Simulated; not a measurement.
## What strain does to InAs (zincblende)

InAs in the zincblende structure, relaxed with r2SCAN. It is cubic, F-43m (No. 216); conventional cell a = 6.109 Å, 28.50 Å³ an atom. Around In lie 4 As at 2.65 Å; around As lie 4 In at 2.65 Å.

The axes x, y and z are those of this cell:
```yaml
crystal:
  lattice:
    - [0.00000, 3.05459, 3.05459]
    - [3.05459, 0.00000, 3.05459]
    - [3.05459, 3.05459, 0.00000]
  atoms:
    - { symbol: In, position: [0.00000, 0.00000, 0.00000] }
    - { symbol: As, position: [0.25000, 0.25000, 0.25000] }
```

Unstrained: The HSE06 gap is direct at Γ: 0.358 eV. Meshes: HSE06 6×6×6. Strains are changes of length per length. After each strain the atoms were relaxed again with r2SCAN within the symmetry that the strain leaves, so tilts or polar shifts that break it weren't tested; points keep the names that they have in the unstrained zone. The values are computed, spin-unpolarised, and not measurements.

Changes of the least gap in eV (an overlap counts as a negative gap):

| strain | volume change (%) | space group | HSE06 |
| --- | --- | --- | --- |
| uniaxial -2.11 % along z | -2.1 | I-4m2 | +0.053 |
| uniaxial -5.7 % along x | -5.7 | I-4m2 | +0.143 |
| uniaxial -3.72 % along [111] | -3.7 | R3m | +0.053 |

Uniaxial -2.11 % along z, other directions held. HSE06: the gap goes from 0.358 to 0.411 eV (+0.053 eV); with HSE06 the top three valence levels at Γ, degenerate before, become 1+2 from the top over 106 meV.

Uniaxial -5.7 % along x, other directions held. HSE06: the gap goes from 0.358 to 0.501 eV (+0.143 eV); with HSE06 the top three valence levels at Γ, degenerate before, become 1+2 from the top over 282 meV.

Uniaxial -3.72 % along [111], other directions held. HSE06: the gap goes from 0.358 to 0.411 eV (+0.053 eV); with HSE06 the top three valence levels at Γ, degenerate before, become 1+2 from the top over 241 meV.

Spin-orbit coupling is left out, which matters wherever the heavy atoms make up the band edges.

The meshes of the hybrids are coarse, so their gaps aren't converged to the digits shown.

The splittings at Γ are without spin-orbit coupling, which regroups them where it is of like size or larger.

Time and hardware: 4 timed runs behind this (HSE06 single point; inputs of 2 atoms) needed 29 to 47 s of wall time each, on 2 to 4 threads of AMD EPYC 7R13 (Zen 3), where recorded, plus one NVIDIA H100 GPU for one of the runs. Launch command of the longest: `dft run input.yaml --threads 4 --pin off --max-ram 3686MiB --backend cpu --events-out ev --progress --plain --runs-dir out`. Some hosts were shared with other jobs. The program was a development build.
